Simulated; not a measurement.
Molecular dynamics on a 1×1×1 supercell (4 atoms) of K3As (BiF3 type), relaxed with r2SCAN. Forces come from PBEsol in a PAW code: a Langevin thermostat at fixed volume, 1700 K, steps of 2 fs. Computed, non-magnetic; the trajectory is short and the cell small, so nothing here is a converged average. The structure comes from a prototype and may be hypothetical.

```yaml
crystal:
  lattice:
    - [0.0, 4.0271488562, 4.0271488562]
    - [4.0271488562, 0.0, 4.0271488562]
    - [4.0271488562, 4.0271488562, 0.0]
  atoms:
    - { symbol: K, position: [0.25, 0.25, 0.25] }
    - { symbol: K, position: [0.75, 0.75, 0.75] }
    - { symbol: K, position: [0.5, 0.5, 0.5] }
    - { symbol: As, position: [0.0, 0.0, 0.0] }
kpoints:
  mp_grid: { grid: [4, 4, 4] }
hamiltonian:
  xc: pbesol
scf:
  occupations: { method: fermi_dirac, width: 0.146 }
md:
  ensemble: nvt_langevin
  temperature: 1700
  timestep: 2.0
  n_steps: 20
  initial_velocities: maxwell_boltzmann
  seed: 5936
```

Command: `dft run input.yaml --threads 4 --pin off --max-ram 3686MiB --backend cpu --events-out ev --progress --plain --runs-dir out`. Wall time 45 s on 4 threads of Arm Neoverse V1 (shared host), load about 0.6 per core; peak host memory 0.5 GiB.

```tsv
step	t (fs)	T (K)	free energy F from step 0 (meV/atom)	kinetic energy (meV/atom)	largest force (eV/Å)
0	0	1275	0.0	164.8	0.00
1	2	1278	0.3	165.3	0.05
2	4	1194	1.2	154.4	0.10
3	6	1355	2.6	175.2	0.15
4	8	1217	4.7	157.3	0.20
5	10	1010	7.1	130.5	0.24
6	12	921	9.8	119.0	0.29
7	14	1153	13.1	149.0	0.33
8	16	1001	16.9	129.4	0.38
9	18	1122	21.0	145.0	0.43
10	20	1087	25.5	140.5	0.47
11	22	910	30.1	117.6	0.51
12	24	1303	35.1	168.5	0.56
13	26	1356	40.9	175.3	0.61
14	28	1209	47.0	156.3	0.65
15	30	848	52.8	109.6	0.70
16	32	951	57.8	122.9	0.73
17	34	839	61.9	108.5	0.76
18	36	791	65.3	102.3	0.79
19	38	672	67.9	86.9	0.81
20	40	579	69.9	74.9	0.84
```

The temperature goes from 1275 K to 579 K in 40 fs. The thermostat hasn't had time to restore it. The atoms start on their lattice sites with kinetic energy alone, so much of it first passes into potential energy. The first value is 3/4 of the setting, since velocities are drawn without the motion of the centre of mass and T is counted over all atoms. By the last step the atoms have moved 0.26 Å in the root mean square, the drift of the whole cell taken out, 0.36 Å at most.

Positions (Å) and forces (eV/Å) at step 20:
```
K    1.797   2.091   2.157     0.456  -0.317  -0.423
K    6.346   6.084   5.900    -0.739  -0.202   0.335
K    3.761   3.934   4.069     0.317   0.293  -0.116
As   0.064   0.009  -0.110    -0.035   0.225   0.204
```
